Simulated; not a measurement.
## Relaxation: YbTe2H

Launch command:

```bash
dft run input.yaml --threads 2 --pin off --max-ram 3584MiB --backend cpu --events-out ev --progress --plain --runs-dir out
```

The input file (plane waves):

```yaml
crystal:
  lattice:
    - [7.43325815, 0.0, 0.0]
    - [0.0, 4.53340056, 0.0]
    - [-1.78714794, 0.0, 5.10328014]
  atoms:
    - { symbol: Te, position: [0.571, 0.75, 0.755] }
    - { symbol: Te, position: [0.429, 0.25, 0.245] }
    - { symbol: Yb, position: [0.1918, 0.75, 0.331] }
    - { symbol: Yb, position: [0.8082, 0.25, 0.669] }
    - { symbol: Te, position: [0.058, 0.75, 0.771] }
    - { symbol: Te, position: [0.942, 0.25, 0.229] }
    - { symbol: H, position: [0.582, 0.75, 0.988] }
    - { symbol: H, position: [0.418, 0.25, 0.012] }
kpoints:
  mp_grid: { grid: [3, 4, 4], shift: [0, 0, 0] }
magnetization:
  spin_polarized: false
scf:
  occupations: { method: fermi_dirac }
  lower_state_search: "off"
hamiltonian:
  pseudopotentials: { kind: paw }
  xc: r2scan
basis:
  ecutwfc: 500
  fft_grid_basis: typed
relax:
  max_steps: 60
output:
  forces: true
  stress: true
  eigenvalues: true
  bader: true
  populations: true
  elf: true
  write_potential: true
  volumetric_format: npy
  dos:
    e_range: [-12, 8]
    de: 0.05
    projected: { site_lists: { H: [H], Te: [Te], Yb: [Yb] } }
  write_density: true
checkpoint:
  read: saved_state
```

Origin of the cell: a known structure type with other elements, at an estimated volume, so it need not be a known compound.

The smearing width isn't typed, so it takes its default of 0.1 eV.

The saved state is a converged single point of the same cell.

Steps:

| step | ΔF (meV/atom) | max force component (eV/Å) | SCF iterations | step was |
| --- | --- | --- | --- | --- |
| 1 | 0.0 | 18.849 | 8 | accepted |
| 2 | -681.9 | 3.508 | 7 | accepted |
| 3 | -771.7 | 1.078 | 8 | accepted |
| 4 | -775.8 | 0.700 | 6 | accepted |
| 5 | -783.2 | 0.207 | 8 | accepted |
| 6 | -783.8 | 0.040 | 8 | accepted |
| 7 | -783.9 | 0.019 | 6 | accepted |
| 8 | -784.0 | 0.012 | 7 | accepted |
| 9 | -784.0 | 0.001 | 7 | accepted |

Step 1, with forces in eV/Å:

```xyz
8
Lattice="7.433 0.000 0.000 0.000 4.533 0.000 -1.787 0.000 5.103" Properties=species:S:1:pos:R:3:forces:R:3 pbc="T T T" step=1
Te    2.895    3.400    3.853    4.718    0.000  -17.662
Te    2.751    1.133    1.250   -4.718    0.000   17.662
Yb    0.834    3.400    1.689    0.308    0.000    0.251
Yb    4.812    1.133    3.414   -0.308    0.000   -0.251
Te   -0.947    3.400    3.935    1.262    0.000    0.251
Te    6.593    1.133    1.169   -1.262    0.000   -0.251
H     2.560    3.400    5.042   -5.275    0.000   18.849
H     3.086    1.133    0.061    5.275    0.000  -18.849
```

Step 2, with forces in eV/Å:

```xyz
8
Lattice="7.433 0.000 0.000 0.000 4.533 0.000 -1.787 0.000 5.103" Properties=species:S:1:pos:R:3:forces:R:3 pbc="T T T" step=2
Te    2.899    3.400    3.773    0.669    0.000   -1.865
Te    2.747    1.133    1.330   -0.669    0.000    1.865
Yb    0.849    3.400    1.702   -0.418    0.000   -0.272
Yb    4.797    1.133    3.402    0.418    0.000    0.272
Te   -0.857    3.400    3.954    0.644    0.000    0.360
Te    6.504    1.133    1.149   -0.644    0.000   -0.360
H     2.509    3.400    5.229   -0.955    0.000    3.508
H     3.137    1.133   -0.126    0.955    0.000   -3.508
```

Step 3, with forces in eV/Å:

```xyz
8
Lattice="7.433 0.000 0.000 0.000 4.533 0.000 -1.787 0.000 5.103" Properties=species:S:1:pos:R:3:forces:R:3 pbc="T T T" step=3
Te    2.895    3.400    3.875    0.216    0.000   -0.869
Te    2.752    1.133    1.228   -0.216    0.000    0.869
Yb    0.791    3.400    1.675    0.155    0.000    0.250
Yb    4.855    1.133    3.428   -0.155    0.000   -0.250
Te   -0.782    3.400    3.997    0.296    0.000   -0.064
Te    6.428    1.133    1.106   -0.296    0.000    0.064
H     2.462    3.400    5.418   -0.363    0.000    1.078
H     3.184    1.133   -0.314    0.363    0.000   -1.078
```

Step 4, with forces in eV/Å:

```xyz
8
Lattice="7.433 0.000 0.000 0.000 4.533 0.000 -1.787 0.000 5.103" Properties=species:S:1:pos:R:3:forces:R:3 pbc="T T T" step=4
Te    2.911    3.400    3.850   -0.165    0.000    0.700
Te    2.735    1.133    1.253    0.165    0.000   -0.700
Yb    0.828    3.400    1.702   -0.336    0.000   -0.302
Yb    4.819    1.133    3.401    0.336    0.000    0.302
Te   -0.696    3.400    4.012   -0.401    0.000    0.174
Te    6.342    1.133    1.092    0.401    0.000   -0.174
H     2.423    3.400    5.466    0.015    0.000   -0.273
H     3.223    1.133   -0.363   -0.015    0.000    0.273
```

Step 5, with forces in eV/Å:

```xyz
8
Lattice="7.433 0.000 0.000 0.000 4.533 0.000 -1.787 0.000 5.103" Properties=species:S:1:pos:R:3:forces:R:3 pbc="T T T" step=5
Te    2.884    3.400    3.915    0.131    0.000   -0.207
Te    2.762    1.133    1.189   -0.131    0.000    0.207
Yb    0.825    3.400    1.705   -0.030    0.000   -0.081
Yb    4.821    1.133    3.398    0.030    0.000    0.081
Te   -0.750    3.400    4.008   -0.118    0.000    0.012
Te    6.397    1.133    1.095    0.118    0.000   -0.012
H     2.387    3.400    5.494   -0.080    0.000    0.136
H     3.259    1.133   -0.391    0.080    0.000   -0.136
```

Step 6, with forces in eV/Å:

```xyz
8
Lattice="7.433 0.000 0.000 0.000 4.533 0.000 -1.787 0.000 5.103" Properties=species:S:1:pos:R:3:forces:R:3 pbc="T T T" step=6
Te    2.895    3.400    3.902   -0.019    0.000   -0.032
Te    2.751    1.133    1.202    0.019    0.000    0.032
Yb    0.811    3.400    1.702    0.019    0.000    0.012
Yb    4.835    1.133    3.402   -0.019    0.000   -0.012
Te   -0.758    3.400    4.011    0.011    0.000   -0.038
Te    6.404    1.133    1.092   -0.011    0.000    0.038
H     2.383    3.400    5.485   -0.034    0.000    0.040
H     3.263    1.133   -0.381    0.034    0.000   -0.040
```

Step 7, with forces in eV/Å:

```xyz
8
Lattice="7.433 0.000 0.000 0.000 4.533 0.000 -1.787 0.000 5.103" Properties=species:S:1:pos:R:3:forces:R:3 pbc="T T T" step=7
Te    2.889    3.400    3.903    0.015    0.000   -0.003
Te    2.757    1.133    1.200   -0.015    0.000    0.003
Yb    0.814    3.400    1.699    0.019    0.000   -0.009
Yb    4.832    1.133    3.405   -0.019    0.000    0.009
Te   -0.757    3.400    4.007   -0.007    0.000   -0.011
Te    6.404    1.133    1.096    0.007    0.000    0.011
H     2.368    3.400    5.486   -0.016    0.000    0.006
H     3.278    1.133   -0.383    0.016    0.000   -0.006
```

Step 9, with forces in eV/Å:

```xyz
8
Lattice="7.433 0.000 0.000 0.000 4.533 0.000 -1.787 0.000 5.103" Properties=species:S:1:pos:R:3:forces:R:3 pbc="T T T" step=9
Te    2.888    3.400    3.906   -0.001    0.000    0.000
Te    2.758    1.133    1.197    0.001    0.000    0.000
Yb    0.821    3.400    1.694    0.000    0.000    0.001
Yb    4.825    1.133    3.409    0.000    0.000   -0.001
Te   -0.760    3.400    4.000    0.000    0.000    0.001
Te    6.406    1.133    1.103    0.000    0.000   -0.001
H     2.351    3.400    5.485    0.000    0.000   -0.001
H     3.295    1.133   -0.382    0.000    0.000    0.001
```

* Free energy lowered by: 784.0 meV/atom
* Final pressure: 12.69 GPa
* Relaxation steps listed: 9

Caveats: f shells without a U or exact exchange are poorly placed; no spin polarisation, so a magnetic state may lie lower; no spin-orbit coupling, though heavy elements are present; the SCF threshold is looser than advised for a stress; the given cell is far from equilibrium, with atoms too close or a volume far off; the k mesh is coarse if the cell is a metal; the relaxation held the start's symmetry, so the end may be a saddle point.

Time: 260 s of wall time on 2 CPU thread(s) of a shared host, from a saved density.
